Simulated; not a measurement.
Method: DFT PBE, scalar-relativistic, plane waves, PAW. All cells share a 420 eV cutoff and Γ-centred k meshes spaced at most about 0.3 Å⁻¹ (about 0.25 or finer for metals, 2π included). No spin polarisation.

These are static total energies at zero pressure.

Problem. Which of these relaxed structures of Ta₂Si₂Ge is the lowest in energy?
A.

```
Ta Si Ge
1.0
    -1.67446    1.67446    8.84240
     1.67446   -1.67446    8.84240
     1.67446    1.67446   -8.84240
Ta Si Ge
2 2 1
Cartesian
  0.0000 0.0000 3.5691
  0.0000 0.0000 14.1157
  0.0000 0.0000 11.3463
  0.0000 0.0000 6.3385
  0.0000 0.0000 8.8424
```

B.

```
Ta Si Ge
1.0
     4.95775    0.00000    0.00000
     0.00000    4.95775    0.00000
     0.00000    0.00000    4.79745
Ta Si Ge
2 2 1
Direct
  0.50000 0.00000 0.50000
  0.00000 0.50000 0.50000
  0.00000 0.00000 0.50000
  0.50000 0.50000 0.50000
  0.00000 0.00000 0.00000
```

Solution. A. The other, B, lies 0.72 eV/atom higher. Forms: A I4/mmm; B P4/mmm. Counting Ge or Si atoms around Ta (for each partner element, those within 1.25 times its shortest distance or 1.15 times the sum of covalent radii, where it is the nearest in units of that sum or under 1.3; a plus sign parts groups by distance over the sum of covalent radii): A has Ta 5; B has Ta 4+4. Both come from invented guesses. The lowest form computed isn't among them: it has space group Cm (No. 8), 16.8 Å³/atom and lies 192 meV/atom below the best shown. Even the lowest of the cells shown lies +0.10 eV/atom against the elements.

These runs have no spin–orbit coupling, which can matter for Ta. Cells relaxed within their symmetry can be saddle points. Some types were kept out of the candidates beforehand, so the set may lack a known form.
